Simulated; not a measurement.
SnO as a honeycomb monolayer at its r2SCAN geometry, run in a plane-wave code at 4 levels of theory. These are computed values for a spin-unpolarised cell that may be hypothetical; none is a measurement.

The LDA input:
```yaml
crystal:
  lattice:
    - [3.3022416648, 0.0, 0.0]
    - [-1.6511208324, 2.8598251712, 0.0]
    - [0.0, 0.0, 25.8030314283]
  atoms:
    - { symbol: Sn, position: [0.3333333333, 0.6666666667, 0.2984929961] }
    - { symbol: O, position: [0.6666666667, 0.3333333333, 0.3370912393] }
  periodic: [true, true, false]
kpoints:
  mp_grid: { grid: [12, 12, 1] }
  band_path:
    path:
      - [0.0, 0.0, 0.0]
      - [0.5, 0.0, 0.0]
      - [0.3333333333, 0.3333333333, 0.0]
      - [0.0, 0.5, 0.0]
    npoints: 1
hamiltonian:
  xc: lda
scf:
  occupations: { method: fixed }
  n_extra_bands: 4
output:
  forces: true
  stress: true
  eigenvalues: true
```

Main results, then, where recorded, the levels near the gap in eV from the Fermi energy (columns number the bands from 0), one row a point of the path (Γ, M, K, M):
```
Crystal: 2 atoms, lattice volume = 243.680 Å³
Symmetry: 6 space group operations
Space group: P3m1 (ITA 156)
```
```
Basis set: ecut = 420 eV, 4851 PW (Γ)
k-points: 19 of 144 (time reversal used)
SCF 1 converged in 7 iterations: F = -6433.984560 eV  dr2 = 5.96e-8
Free energy (F): -6433.984560 eV
Fermi energy:    -6.147361 eV
--- Forces (eV/Å), atoms counted from 1 ---
  atom   1  Sn      0.00000      0.00000      0.17068
  atom   2  O       0.00000      0.00000    -0.17151
--- 2D stress c σ (N/m, compression-positive) ---
       -1.114361       0.000000       0.000000
        0.000000      -1.114361       0.000000
        0.000000       0.000000       0.000000
  P = ½ c Tr σ = -1.1144 N/m
```
```tsv
band_6	band_7	band_8	band_9	band_10	band_11	band_12
-6.728	-2.587	-2.587	-1.400	1.662	5.172	6.060
-7.264	-3.577	-3.433	-0.457	1.645	5.632	7.575
-6.853	-5.076	-3.049	0.000	2.565	4.136	6.393
-7.264	-3.577	-3.433	-0.457	1.645	5.632	7.575
```

With LDA the valence top lies at K and the conduction bottom at M, 1.64 eV higher; the smallest vertical gap, at M, is 2.10 eV. The lowest empty level at Γ lies only 17 meV higher, so the place of the conduction bottom isn't settled.

Problem. Another run on the same cell gave
```
Basis set: ecut = 420 eV, 4851 PW (Γ)
k-points: 7 of 36 (time reversal used)
SCF 1 stopped early in 5 iterations: F = -6591.012583 eV  dr2 = 2.07e-5
SCF 2 stopped early in 6 iterations: F = -6594.693998 eV  dr2 = 2.63e-6
hybrid outer 1: dexx = +8.226e-3 eV, tail = 4.48e-5 eV
SCF 3 converged in 6 iterations: F = -6594.693806 eV  dr2 = 2.33e-10
hybrid outer 2: dexx = +5.217e-7 eV, tail = 1.08e-8 eV, Δε = 3.22e-3 eV, ΔF = 1.99e-2 eV/Å
SCF 4 converged in 2 iterations: F = -6594.693806 eV  dr2 = 1.21e-10
hybrid outer 3: dexx = +2.775e-10 eV, tail = 2.61e-10 eV, Δε = 4.30e-5 eV, ΔF = 1.16e-4 eV/Å
Free energy (F): -6594.693806 eV
Fermi energy:    -6.305173 eV
--- Forces (eV/Å), atoms counted from 1 ---
  atom   1  Sn      0.00000      0.00000      0.19237
  atom   2  O       0.00000      0.00000    -0.19236
--- 2D stress c σ (N/m, compression-positive) ---
       -0.178927       0.000000       0.000000
        0.000000      -0.178927       0.000000
        0.000000       0.000000       0.000000
  P = ½ c Tr σ = -0.1789 N/m
```
```tsv
band_6	band_7	band_8	band_9	band_10	band_11	band_12
-7.563	-3.250	-3.250	-1.944	2.464	5.494	6.386
-8.029	-4.386	-4.137	-0.563	2.183	6.733	8.730
-7.556	-5.819	-3.925	0.000	3.169	4.908	7.689
-8.029	-4.386	-4.137	-0.563	2.183	6.733	8.730
```
Which level of theory gave it?

Solution. It is HSE06, judged by the exchange loop and the size of the gap (a near hybrid could fit too), on 6×6×1; the blocks that differ from the first input, but for the band path:
```yaml
kpoints:
  mp_grid: { grid: [6, 6, 1] }
hamiltonian:
  xc: hse06
```
With HSE06 the valence top lies at K and the conduction bottom at M, 2.18 eV higher; the smallest vertical gap, at M, is 2.75 eV. The mean stress, -0.2 N/m, is small, and the program warns that its thresholds are loose for a hybrid's stress.

PBE0. Against the first input these blocks differ (the band path and keys that only write files left aside):
```yaml
kpoints:
  mp_grid: { grid: [6, 6, 1] }
hamiltonian:
  xc: pbe0
```

```
Basis set: ecut = 420 eV, 4851 PW (Γ)
k-points: 7 of 36 (time reversal used)
SCF 1 stopped early in 5 iterations: F = -6591.012533 eV  dr2 = 2.08e-5
Exchange kernel: α = 0.2500, full range, Wigner–Seitz truncation, v(0) = 14468.4713 eV·Å³, q-mesh 6×6×1
SCF 2 stopped early in 6 iterations: F = -6594.031343 eV  dr2 = 2.70e-6
hybrid outer 1: dexx = +1.185e-2 eV, tail = 4.76e-5 eV
SCF 3 converged in 7 iterations: F = -6594.031194 eV  dr2 = 3.25e-10
hybrid outer 2: dexx = +8.515e-7 eV, tail = 1.43e-8 eV, Δε = 4.26e-3 eV, ΔF = 2.12e-2 eV/Å
SCF 4 converged in 2 iterations: F = -6594.031194 eV  dr2 = 1.56e-10
hybrid outer 3: dexx = +4.782e-10 eV, tail = 3.31e-10 eV, Δε = 5.13e-5 eV, ΔF = 1.99e-4 eV/Å
Free energy (F): -6594.031194 eV
Fermi energy:    -6.658664 eV
--- Forces (eV/Å), atoms counted from 1 ---
  atom   1  Sn      0.00000      0.00000      0.20496
  atom   2  O       0.00000      0.00000    -0.20498
--- 2D stress c σ (N/m, compression-positive) ---
       -0.167996       0.000000       0.000000
        0.000000      -0.167996       0.000000
        0.000000       0.000000       0.000000
  P = ½ c Tr σ = -0.1680 N/m
```
```tsv
band_6	band_7	band_8	band_9	band_10	band_11	band_12
-7.641	-3.289	-3.289	-2.004	3.154	6.001	6.853
-8.105	-4.441	-4.180	-0.580	2.858	7.450	9.420
-7.629	-5.884	-3.978	0.000	3.861	5.613	8.420
-8.105	-4.441	-4.180	-0.580	2.858	7.450	9.420
```

The PBE0 gap is indirect, 2.86 eV (K to M), below the direct gap of 3.44 eV at M. The mean stress, -0.2 N/m, is small, and the program warns that its thresholds are loose for a hybrid's stress.

r2SCAN0. Against the first input these blocks differ (the band path and keys that only write files left aside):
```yaml
kpoints:
  mp_grid: { grid: [6, 6, 1] }
hamiltonian:
  xc: r2scan0
```

```
Basis set: ecut = 500 eV, 6095 PW (Γ)
k-points: 7 of 36 (time reversal used)
SCF 1 stopped early in 5 iterations: F = -6606.513465 eV  dr2 = 4.10e-5
Exchange kernel: α = 0.2500, full range, Wigner–Seitz truncation, v(0) = 14468.4713 eV·Å³, q-mesh 6×6×1
SCF 2 stopped early in 6 iterations: F = -6605.797714 eV  dr2 = 1.18e-6
hybrid outer 1: dexx = +6.375e-3 eV, tail = 2.40e-5 eV
SCF 3 converged in 6 iterations: F = -6605.797641 eV  dr2 = 2.94e-10
hybrid outer 2: dexx = +6.209e-7 eV, tail = 7.90e-9 eV, Δε = 2.93e-3 eV, ΔF = 1.04e-2 eV/Å
SCF 4 converged in 2 iterations: F = -6605.797641 eV  dr2 = 1.76e-10
hybrid outer 3: dexx = +2.749e-10 eV, tail = 3.98e-10 eV, Δε = 4.02e-5 eV, ΔF = 1.93e-4 eV/Å
Free energy (F): -6605.797641 eV
Fermi energy:    -6.853687 eV
--- Forces (eV/Å), atoms counted from 1 ---
  atom   1  Sn      0.00000      0.00000      0.46560
  atom   2  O       0.00000      0.00000    -0.46562
--- 2D stress c σ (N/m, compression-positive) ---
       -1.045966       0.000000       0.000000
        0.000000      -1.045966       0.000000
        0.000000       0.000000       0.000000
  P = ½ c Tr σ = -1.0460 N/m
```
```tsv
band_6	band_7	band_8	band_9	band_10	band_11	band_12
-7.754	-3.398	-3.398	-2.068	3.446	6.340	7.182
-8.186	-4.548	-4.295	-0.591	3.072	7.841	9.852
-7.701	-5.987	-4.098	0.000	4.093	5.901	8.831
-8.186	-4.548	-4.295	-0.591	3.072	7.841	9.852
```

The r2SCAN0 gap is indirect, 3.07 eV (K to M), below the direct gap of 3.66 eV at M. The mean in-plane stress at these positions is -1.0 N/m, compression counted positive. The stress of a hybrid is loosely converged here.

Small level splittings and stresses of the hybrids carry the error of their coarser meshes.

Totals of different functionals can't be compared.

Spin-orbit coupling is left out.

For some runs the program warns that the potential is rough where the density is thin, which bears on empty states near the vacuum.

Wall-clock times with 2 atoms in the input: LDA single point, 4.3 s on 2 threads; PBE band structure, 4.9 s on 2 threads; r2SCAN relaxation, 20 s on one NVIDIA H100 GPU, with 2 threads; PBE0 single point, 37 s on one NVIDIA H100 GPU, with 2 threads; r2SCAN0 single point, 44 s on one NVIDIA H100 GPU, with 2 threads; HSE06 single point, 46 s on one NVIDIA H100 GPU, with 2 threads; PBE relaxation, 71 s on one NVIDIA H100 GPU, with 2 threads. They ran on 2 threads of AMD EPYC 7R13 (Zen 3), plus one NVIDIA H100 GPU for 5 of the runs. Each time covers all that its run computed. The hosts were shared, so the times are rough. The program was a development build.
